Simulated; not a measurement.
These are results of DFT PBE, scalar-relativistic, plane waves, PAW, and for the lanthanide a 4f-in-core norm-conserving potential, not measurements. Settings: cutoff 690 eV, Γ-centred meshes spaced at most about 0.3 Å⁻¹, and about 0.25 Å⁻¹ or finer for metals (2π included), Gaussian smearing. No spin polarisation.

These are static total energies at zero pressure.

Question: Order these relaxed structures of Tb2As2Ir by energy, lowest first, with the energy over the lowest of them.
A.

```xyz
5
Lattice="-1.8373 1.8373 8.1390 1.8373 -1.8373 8.1390 1.8373 1.8373 -8.1390" Properties=species:S:1:pos:R:3 pbc="T T T"
Tb    0.0000    0.0000    9.7854
Tb    0.0000    0.0000    6.4927
As    1.8373    0.0000    4.0695
As    0.0000    1.8373    4.0695
Ir    0.0000    0.0000    0.0000
```

B.

```xyz
5
Lattice="3.5905 0.0000 0.0000 0.0000 3.5905 0.0000 0.0000 0.0000 8.6335" Properties=species:S:1:pos:R:3 pbc="T T T"
Tb    1.7953    1.7953    5.9383
Tb    1.7953    1.7953    2.6952
As    1.7953    1.7953    0.0000
As    0.0000    0.0000    4.3167
Ir    0.0000    0.0000    0.0000
```

Answer: A (0 meV/atom), B (120 meV/atom). Forms: A I4/mmm; B P4/mmm. Counting As atoms around Ir and Tb (those within 1.25 times the shortest such distance or 1.15 times the sum of covalent radii, 1.27 where that leaves under three; a plus sign parts nearer from farther groups; the shortest distance is added where it exceeds 1.18 times the sum of covalent radii): A has Tb 4, Ir 8 from 4.5 Å; B has Tb 1+4, Ir 4. A holds As–As nets (shortest 2.60 Å); in B the shortest As–As distance is 3.59 Å. Both come from invented guesses.

Spin–orbit coupling, which can matter for Ir, is left out. Cells relaxed within their symmetry can be saddle points. Some candidate types were left out of the draw beforehand, so a known form may be missing.

The lanthanide is trivalent by construction, without f bands, f moments or other valences.
